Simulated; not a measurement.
Theory: DFT PBE, scalar-relativistic, plane waves, PAW. All cells share a 420 eV cutoff and Γ-centred k meshes spaced at most about 0.3 Å⁻¹ (about 0.25 or finer for metals, 2π included). No spin polarisation.

All energies are static (0 K, no zero-point motion).

Question: Order these relaxed structures of Ge2Sb2Te by energy, lowest first, with the energy over the lowest of them.
A.

```cif
data_structure
_symmetry_space_group_name_H-M 'R-3m:H'
_symmetry_Int_Tables_number 166
_cell_length_a 4.1990
_cell_length_b 4.1990
_cell_length_c 25.8537
_cell_angle_alpha 90.000
_cell_angle_beta 90.000
_cell_angle_gamma 120.000
_cell_volume 394.76
loop_
_atom_site_label
_atom_site_type_symbol
_atom_site_symmetry_multiplicity
_atom_site_Wyckoff_symbol
_atom_site_fract_x
_atom_site_fract_y
_atom_site_fract_z
_atom_site_occupancy
Ge1 Ge 6 c 0.33333 0.66667 0.76497 1
Sb1 Sb 6 c 0.00000 0.00000 0.70441 1
Te1 Te 3 b 0.66667 0.33333 0.83333 1
```

B.

```cif
data_structure
_symmetry_space_group_name_H-M 'P6/mmm'
_symmetry_Int_Tables_number 191
_cell_length_a 5.2396
_cell_length_b 5.2396
_cell_length_c 5.8539
_cell_angle_alpha 90.000
_cell_angle_beta 90.000
_cell_angle_gamma 120.000
_cell_volume 139.18
loop_
_atom_site_label
_atom_site_type_symbol
_atom_site_symmetry_multiplicity
_atom_site_Wyckoff_symbol
_atom_site_fract_x
_atom_site_fract_y
_atom_site_fract_z
_atom_site_occupancy
Ge1 Ge 2 d 0.33333 0.66667 0.50000 1
Sb1 Sb 2 c 0.33333 0.66667 0.00000 1
Te1 Te 1 b 0.00000 0.00000 0.50000 1
```

C.

```cif
data_structure
_symmetry_space_group_name_H-M 'Cmc2_1'
_symmetry_Int_Tables_number 36
_cell_length_a 12.2906
_cell_length_b 7.3296
_cell_length_c 7.0044
_cell_angle_alpha 90.000
_cell_angle_beta 90.000
_cell_angle_gamma 90.000
_cell_volume 630.98
loop_
_atom_site_label
_atom_site_type_symbol
_atom_site_symmetry_multiplicity
_atom_site_Wyckoff_symbol
_atom_site_fract_x
_atom_site_fract_y
_atom_site_fract_z
_atom_site_occupancy
Ge1 Ge 8 b 0.82953 0.85371 0.29133 1
Sb1 Sb 8 b 0.63753 0.70117 0.17263 1
Te1 Te 4 a 0.50000 0.18032 0.13839 1
```

Answer: C (0 meV/atom), A (20 meV/atom), B (119 meV/atom). Forms: C Cmc2_1; A R-3m; B P6/mmm. Counting all near atoms (for each partner element, those within 1.25 times its shortest distance or 1.15 times the sum of covalent radii, where it is the nearest in units of that sum or under 1.3; a plus sign parts groups by distance over the sum of covalent radii): C has Ge 4, Sb 3+1, Te 2; A has Ge 6, Sb 6, Te 6; B has Ge 8, Sb 5, Te 6. B holds Sb–Sb nets (shortest 3.03 Å) (bonds between like non-metal atoms; other contacts aren't counted). All come from invented guesses. Even the lowest of the cells shown lies +0.07 eV/atom against the elements.

The k mesh leaves some 4 meV/atom of noise in the energy of each metallic cell. Spin–orbit coupling, which can matter for Sb and Te, is left out. Cells relaxed within their symmetry can be saddle points. Some candidate types were left out of the draw beforehand, so a known form may be missing.
